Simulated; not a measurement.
RhO₂, relaxation

Run with:

```bash
dft run input.yaml --threads 2 --pin off --max-ram 4096MiB --backend cpu --events-out ev --progress --plain --runs-dir out
```

The input file (plane waves):

```yaml
crystal:
  lattice:
    - [4.61014665, 0.0, 0.0]
    - [0.0, 4.61014665, 0.0]
    - [0.0, 0.0, 3.03048763]
  atoms:
    - { symbol: Rh, position: [0.0, 0.0, 0.0], spin: 5.0 }
    - { symbol: Rh, position: [0.5, 0.5, 0.5], spin: 5.0 }
    - { symbol: O, position: [0.304, 0.304, 0.0] }
    - { symbol: O, position: [0.696, 0.696, 0.0] }
    - { symbol: O, position: [0.804, 0.196, 0.5] }
    - { symbol: O, position: [0.196, 0.804, 0.5] }
kpoints:
  mp_grid: { grid: [5, 5, 8], shift: [0, 0, 0] }
magnetization:
  spin_polarized: true
scf:
  occupations: { method: gaussian, width: 0.0129 }
  lower_state_search: "off"
hamiltonian:
  pseudopotentials: { kind: paw }
  xc: r2scan
basis:
  ecutwfc: 500
  fft_grid_basis: typed
relax:
  max_steps: 40
  cell: { p_target: 5.0 }
output:
  forces: true
  stress: true
  eigenvalues: true
  bader: true
  populations: true
  elf: true
  write_potential: true
  volumetric_format: npy
  dos:
    e_range: [-12, 8]
    de: 0.05
    projected: { site_lists: { O: [O], Rh: [Rh] } }
  write_density: true
checkpoint:
  read: saved_state
```

Origin of the cell: a known structure type with other elements, at an estimated volume, so it need not be a known compound.

The saved state is a converged single point of the same cell, with its larger moments on Rh1 up, Rh2 up.

Steps («new basis» is an SCF on plane waves selected anew at the same cell):

```json
{"step": "1", "ΔH (meV/atom)": "0.0", "max force component (eV/Å)": "0.011", "P (GPa)": "-6.15", "volume (Å³)": "64.41", "SCF iterations": "12", "step was": "accepted"}
{"step": "2", "ΔH (meV/atom)": "-29.9", "max force component (eV/Å)": "0.119", "P (GPa)": "2.53", "volume (Å³)": "61.80", "SCF iterations": "9", "step was": "accepted"}
{"step": "3", "ΔH (meV/atom)": "-31.0", "max force component (eV/Å)": "0.003", "P (GPa)": "5.61", "volume (Å³)": "61.09", "SCF iterations": "7", "step was": "accepted"}
{"step": "4", "ΔH (meV/atom)": "-31.1", "max force component (eV/Å)": "0.004", "P (GPa)": "5.01", "volume (Å³)": "61.22", "SCF iterations": "5", "step was": "accepted"}
{"step": "5", "ΔH (meV/atom)": "-30.7", "max force component (eV/Å)": "0.003", "P (GPa)": "5.04", "volume (Å³)": "61.22", "SCF iterations": "9", "step was": "new basis"}
{"step": "6", "ΔH (meV/atom)": "-30.7", "max force component (eV/Å)": "0.000", "P (GPa)": "5.00", "volume (Å³)": "61.22", "SCF iterations": "5", "step was": "accepted"}
{"step": "7", "ΔH (meV/atom)": "-30.7", "max force component (eV/Å)": "0.000", "P (GPa)": "5.00", "volume (Å³)": "61.22", "SCF iterations": "4", "step was": "new basis"}
```

Before:

Space group P4_2/mnm (No. 136); the run's cell has a = 4.610 Å, b = 4.610 Å, c = 3.030 Å, α = 90.00°, β = 90.00°, γ = 90.00°. Shortest distances: O–Rh 1.98 Å, O–O 2.56 Å, Rh–Rh 3.03 Å.

The relaxed structure.

Space group P4_2/mnm (No. 136); the run's cell has a = 4.461 Å, b = 4.461 Å, c = 3.076 Å, α = 90.00°, β = 90.00°, γ = 90.00°. Shortest distances: O–Rh 1.93 Å, O–O 2.45 Å, Rh–Rh 3.08 Å.

```yaml
crystal:
  lattice:
    - [4.46136, 0.00000, 0.00000]
    - [0.00000, 4.46136, 0.00000]
    - [0.00000, 0.00000, 3.07604]
  atoms:
    - { symbol: Rh, position: [0.00000, 0.00000, 0.00000] }
    - { symbol: Rh, position: [0.50000, 0.50000, 0.50000] }
    - { symbol: O, position: [0.30623, 0.30623, 0.00000] }
    - { symbol: O, position: [0.69377, 0.69377, 0.00000] }
    - { symbol: O, position: [0.80623, 0.19377, 0.50000] }
    - { symbol: O, position: [0.19377, 0.80623, 0.50000] }
```

| Item | Value |
| --- | --- |
| Enthalpy lowered by | 30.7 meV/atom |
| Volume change | -4.94 % |
| Final pressure | 5.00 GPa |
| Relaxation steps listed | 7 |
| Site moments at the end (small spheres, which read low) | Rh1 +0.3, Rh2 +0.3 μB |
| Total moment | 1.33 μB |

Caveats: the relaxation held the start's symmetry, so the end may be a saddle point.

It ran for 96 s on 2 threads of Intel(R) Xeon(R) Platinum 8488C (Sapphire Rapids), on a shared host, peak memory 0.64 GiB, from a saved density.
